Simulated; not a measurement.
Computed with an electronic-structure code, DFT PBE, scalar-relativistic, plane waves, PAW. All cells share a 420 eV cutoff and Γ-centred k meshes spaced at most about 0.3 Å⁻¹ (about 0.25 or finer for metals, 2π included). No spin polarisation.

Temperature and zero-point effects are left out.

Two relaxed structures of Ta5Ru:

A.

```cif
data_structure
_symmetry_space_group_name_H-M 'P-6m2'
_symmetry_Int_Tables_number 187
_cell_length_a 2.9086
_cell_length_b 2.9086
_cell_length_c 14.5865
_cell_angle_alpha 90.000
_cell_angle_beta 90.000
_cell_angle_gamma 120.000
_cell_volume 106.87
loop_
_atom_site_label
_atom_site_type_symbol
_atom_site_symmetry_multiplicity
_atom_site_Wyckoff_symbol
_atom_site_fract_x
_atom_site_fract_y
_atom_site_fract_z
_atom_site_occupancy
Ta1 Ta 1 c 0.33333 0.66667 0.00000 1
Ta2 Ta 2 h 0.33333 0.66667 0.35017 1
Ta3 Ta 2 i 0.66667 0.33333 0.17566 1
Ru1 Ru 1 f 0.66667 0.33333 0.50000 1
```

B.

```cif
data_structure
_symmetry_space_group_name_H-M 'P4/mmm'
_symmetry_Int_Tables_number 123
_cell_length_a 3.2397
_cell_length_b 3.2397
_cell_length_c 9.9719
_cell_angle_alpha 90.000
_cell_angle_beta 90.000
_cell_angle_gamma 90.000
_cell_volume 104.66
loop_
_atom_site_label
_atom_site_type_symbol
_atom_site_symmetry_multiplicity
_atom_site_Wyckoff_symbol
_atom_site_fract_x
_atom_site_fract_y
_atom_site_fract_z
_atom_site_occupancy
Ta1 Ta 2 g 0.00000 0.00000 0.16987 1
Ta2 Ta 2 h 0.50000 0.50000 0.34131 1
Ta3 Ta 1 c 0.50000 0.50000 0.00000 1
Ru1 Ru 1 b 0.00000 0.00000 0.50000 1
```

Task: Which is lower in energy, and by how much?

Result: B is lower, by 0.37 eV/atom. A has Ta and Ru ordered on hcp sites, space group P-6m2 (No. 187), 17.8 Å³/atom and no gap on its mesh; B has Ta and Ru ordered on bcc sites, space group P4/mmm (No. 123), 17.4 Å³/atom and no gap. Counting all near atoms (those within 1.25 times the shortest distance at each site; a plus sign parts nearer from farther groups), A has Ta 12, Ru 12 and B has Ta 8+6, Ru 8+6. Both come from invented guesses. Shaken at random and relaxed again, B came back.

Spin–orbit coupling, which can matter for Ta, is left out. Cells without such a test can be saddle points.

The preference for B is large for two metallic packings of the same composition, and it follows the usual dependence of transition-metal structure on d-band filling. Ru is itself hcp, but at this dilution it raises the mean valence electron count only to between those of the vanadium and chromium groups. There the bcc density of states has a deep minimum separating mostly bonding from mostly antibonding d states, so the added electrons still fill bonding levels. The hcp lattice gains its advantage at higher filling.

B is also the denser structure, although ideal bcc packs hard spheres less efficiently than hcp, which suggests that d bonding rather than packing sets the order. In both cells the layers draw in around Ru, as expected from its smaller size and probably also from strong Ta–Ru d bonding.

The result fits the known bcc solid solution of Ru in Ta, but with one arrangement per lattice it doesn't show that Ru prefers these ordered layers to a disordered distribution.
